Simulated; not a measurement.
# Is this SmB2 structure a true minimum?

The cell was reached from a generator's guess, though it ends in a space group that the part of the Crystallography Open Database at hand lists for this formula.

The calculation used DFT PBE, scalar-relativistic, plane waves, PAW, and for the lanthanide a 4f-in-core norm-conserving potential. Settings: cutoff 690 eV, Γ-centred mesh 12×12×10 on the computed 3-atom cell, Gaussian smearing of 0.10 eV; no spin polarisation.

The cell below (3 atoms, space group P6/mmm (No. 191)) is relaxed within its symmetry.

```cif
data_structure
_symmetry_space_group_name_H-M 'P 1'
_symmetry_Int_Tables_number 1
_cell_length_a 3.3245
_cell_length_b 3.3245
_cell_length_c 4.0192
_cell_angle_alpha 90.000
_cell_angle_beta 90.000
_cell_angle_gamma 120.000
_cell_volume 38.47
loop_
_atom_site_label
_atom_site_type_symbol
_atom_site_fract_x
_atom_site_fract_y
_atom_site_fract_z
_atom_site_occupancy
Sm1 Sm 0.00000 0.00000 0.00000 1
B1 B 0.33333 0.66667 0.50000 1
B2 B 0.66667 0.33333 0.50000 1
```

For the test a repeat of it with 6 atoms (edges 3.32, 4.02, 5.76 Å) was strained at random (σ = 1.5 % a component), the atoms were moved at random (σ = 0.15 Å), and all was relaxed again on a coarse 6×6×4 mesh (in the run’s order of axes) with 0.20 eV smearing, with no symmetry imposed.

**Question.** What happens?

**Answer.** It returns, within 1 meV/atom of the unmoved cell on that mesh and with the same symmetry when read at 0.1 Å. No instability shows in this cell; modes of other wave vectors, which need another repeat, aren't tested.

The lanthanide is trivalent by construction, without f bands, f moments or other valences.

Wall-clock times, where recorded: PBE single point (6 atoms), 11 s; PBE cell relaxation (2 runs, 3 to 6 atoms), 39 s to 3.3 min each. They ran on one thread of Arm Neoverse V1. Launch command: `dft run input.yaml --threads 1 --pin off --max-ram 2816MiB --backend cpu --events-out ev --progress --plain --runs-dir out`. Each time covers all that its run computed. The hosts were shared with other jobs. The program was a development build.
